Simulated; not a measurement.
**What strain does to AlGaN2 (ordering on zincblende)**

AlGaN2 as one 4-atom ordering (P-4m2) on the zincblende lattice, relaxed with r2SCAN. Space group P-4m2 (No. 115), tetragonal; conventional cell a = 3.138 Å, c = 4.423 Å, 10.89 Å³ an atom. Al has 4 N at 1.89 Å; N has 2 Al at 1.89 Å and 2 Ga at 1.95 Å; Ga has 4 N at 1.95 Å.

The axes x, y and z are those of this cell:
```
CELL_PARAMETERS angstrom
3.13847 0.00000 0.00000
0.00000 3.13847 0.00000
0.00000 0.00000 4.42272
ATOMIC_POSITIONS crystal
Al 0.00000 0.00000 0.00000
N 0.00000 0.50000 0.23909
Ga 0.50000 0.50000 0.50000
N 0.50000 0.00000 0.76091
```

Unstrained: With PBE the gap is 2.852 eV and direct, at Γ. The r2SCAN gap is direct at Γ: 3.369 eV. The HSE06 gap is direct at Γ: 4.164 eV. Meshes: PBE 8×8×6, r2SCAN 8×8×6, HSE06 6×6×4. Strains are changes of length per length, and xy shears are angles. After each strain the atoms were relaxed again with r2SCAN within the symmetry that the strain leaves, so tilts or polar shifts that break it weren't tested; points keep the names that they have in the unstrained zone. All values are calculated for a non-magnetic cell, which may be hypothetical.

Changes of the least gap in eV (an overlap counts as a negative gap):
```csv
strain,volume change (%),space group,PBE,r2SCAN,HSE06,"energy rise, r2SCAN (meV/atom)"
uniaxial +1.0 % along x,+1.0,Pmm2,-0.105,-0.110,-0.114,1.4
"xy shear, engineering strain (angle) -2.77 %",0.0,C222,-0.062,-0.063,-0.062,1.8
```

Uniaxial +1.0 % along x, other directions held. HSE06: the gap goes from 4.164 to 4.050 eV (-0.114 eV); with r2SCAN the top three valence levels at Γ, grouped 2+1 from the top over 214 meV, become 1+1+1 over 226 meV. Stress change with r2SCAN, compression positive: xx -3.97, yy -0.48, zz -1.54 GPa.

Xy shear, engineering strain (angle) -2.77 %. HSE06: the gap goes from 4.164 to 4.102 eV (-0.062 eV); with r2SCAN the top three valence levels at Γ, grouped 2+1 from the top over 214 meV, become 1+1+1 over 273 meV. Stress change with r2SCAN, compression positive: xx -0.07, yy -0.07, zz +0.13, xy +1.95 GPa.

The meshes of the hybrids are coarse, so their gaps aren't converged to the digits shown.

The splittings at Γ are without spin-orbit coupling, which regroups them where it is of like size or larger.

Wall times with 4 atoms in the input: PBE single point (2 runs), 1.6 to 1.9 s each on 4 threads; PBE band structure, 3.6 s on 2 threads; r2SCAN single point (3 runs), 3.8 to 6.2 s each on 2 to 4 threads; PBE relaxation, 16 s on 2 threads; r2SCAN relaxation, 19 s on 2 threads; HSE06 single point (3 runs), 25 to 44 s each on 2 to 4 threads. They ran on Arm Neoverse V2 (where recorded). Launch command of the longest: `dft run input.yaml --threads 2 --pin off --max-ram 2211MiB --backend cpu --events-out ev --progress --plain --runs-dir out`. Each time covers all that its run computed. Some hosts were shared, so the times are rough. The program was a development build.
